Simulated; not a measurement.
An input:

```yaml
crystal:
  lattice:
    - [0.0, 3.7761127109, 3.7761127109]
    - [3.7761127109, 0.0, 3.7761127109]
    - [3.7761127109, 3.7761127109, 0.0]
  atoms:
    - { symbol: Rb, position: [0.0, 0.0, 0.0] }
hamiltonian:
  xc: revpbe
  pseudopotentials:
    kind: paw
    paw:
      Rb: "pseudopotentials/Rb.paw"
basis:
  ecutwfc: 420
  fft_grid_basis: typed
kpoints:
  mp_grid: { grid: [9, 9, 9], shift: [0, 0, 0] }
magnetization:
  spin_polarized: false
scf:
  occupations: { method: fermi_dirac, width: 0.1 }
  lower_state_search: "off"
output:
  stress: true
```

Output

```
Engine: dft, aarch64-unknown-linux-gnu
Pseudopotentials: kind: paw
Pseudopotential: Rb, paw, valence charge 9, recommended cutoff 420 eV (normal) 
Functional definition: revPBE
  parameter kappa = 1.245
  parameter beta = 0.06672455060314922
  exchange = pbe_x(kappa = kappa, mu = beta*pi^2/3)
  correlation = pbe_c(beta = beta)
Crystal: 1 atoms, lattice volume = 107.687 Å³
Basis set: ecut = 420 eV, 2085 PW (Γ)
Bands: 9, of which v1, the nominal top of the filled ones, is band 5 counted from 1 (4 counted from 0)
Symmetry: 48 space group operations
Space group: Fm-3m (ITA 225), of the structure as read, at distance tolerance 4.8e-5 Å
k-points: 35 of 729
Non-local potential: Rb, projectors of the file, l = 0: 3, l = 1: 2, l = 2: 2
PAW form: soft (Blöchl's): semilocal exchange-correlation on the pseudo side does not see the compensation charge
PAW frozen core: Rb, regenerated for the run's functional, and the local potential with it (the file was generated under x = pbe(κ = 0.804, μ = 0.2195149727645171), c = pbe(β = 0.06672455060314922))
PAW one-centre angular grid: Rb, 110 points (default); XC on 64 Gauss nodes
Initial density: superposition of atomic densities (neutral atoms: chi_scale 0, normalization atom), corrected by the library's trained network
Initial wavefunctions: pseudopotential atomic-orbital guess
Functional: x = revpbe(κ = 1.245, μ = 0.2195149727645171), c = pbe(β = 0.06672455060314922)
SCF iter   1: F=—  HF=-3272.205696 eV  |F-HF|=—  |Δ(HF+E_count)|=         —  Δρ=7.44e-4  dr2=3.84e-4  ethr=1.77e-3  ⟨swp⟩=7.8  Hψ=2678  notcnv=0
SCF iter   2: F=—  HF=-3272.206897 eV  |F-HF|=—  |Δ(HF+E_count)|=   1.20e-3  Δρ=4.92e-4  dr2=1.73e-4  ethr=4.26e-6  ⟨swp⟩=2.6  Hψ=785  notcnv=0
SCF iter   3: F=—  HF=-3272.207100 eV  |F-HF|=—  |Δ(HF+E_count)|=   2.03e-4  Δρ=1.19e-4  dr2=1.16e-5  ethr=1.92e-6  ⟨swp⟩=2.8  Hψ=444  notcnv=0
SCF iter   4: F=—  HF=-3272.207103 eV  |F-HF|=—  |Δ(HF+E_count)|=   3.53e-6  Δρ=6.50e-5  dr2=6.11e-6  ethr=1.29e-7  ⟨swp⟩=1.0  Hψ=316  notcnv=0
SCF iter   5: F=—  HF=-3272.207108 eV  |F-HF|=—  |Δ(HF+E_count)|=   4.39e-6  Δρ=1.77e-5  dr2=9.16e-7  ethr=6.79e-8  ⟨swp⟩=1.7  Hψ=342  notcnv=0
SCF iter   6: F=-3272.207108 eV  HF=-3272.207108 eV  |F-HF|=1.92e-8  |Δ(HF+E_count)|=   4.24e-8  Δρ=6.02e-6  dr2=5.58e-8  ethr=1.11e-9  ⟨swp⟩=3.9  Hψ=1231  notcnv=0
SCF 1 converged in 6 iterations: F = -3272.207108 eV  dr2 = 5.58e-8
SCF converged after 6 iterations
Free energy (F): -3272.207108 eV
Harris-Foulkes:  -3272.207108 eV  (|F-HF|=1.92e-8)
Internal energy: -3272.175375 eV  (E = F + TS)
E sigma→0 (E₀):  -3272.191241 eV
Entropy (-TS):   -0.031733 eV (-31.733 meV/atom)
Fermi energy:    1.416866 eV
--- Per-component energies (eV) ---
  E_band       = -124.901003
  E_kinetic    = 190.626376
  E_local      = -742.228912  (includes V_loc(G=0)·N_el)
  E_nonlocal   = 172.622508
  E_hartree    = 212.779769
  E_xc         = -129.611323
  E_vxc        = -135.104683  (∫ρ·V_xc dr)
  E_paw        = -2622.271726  (= ΣΔE_a)
  E_vpaw       = -36.378371  (= ΣTr[D̂ρ^β])
  E_aug_tail   = -0.000001  (compensation charges beyond the density's cutoff)
  E_ewald      = -354.044746
  E_core_change = -0.047319  (= ΣΔE_core)
  E_smearing   = -0.031733  (= −TS)
  E_closure    = -0.000000  (closes the sum)
  Σ components = -3272.207108   (vs F -3272.207108, Δ=0.00e0)
--- Stress (GPa, compression-positive) ---
       -0.153263       0.000000      -0.000000
        0.000000      -0.153263       0.000000
       -0.000000       0.000000      -0.153263
  P = ⅓ Tr σ = -0.1533 GPa (-1.533 kbar)
```

Run time: the revPBE equation of state behind this needed 0.84 s of wall time on 2 threads (processor not recorded). The program was a development build.
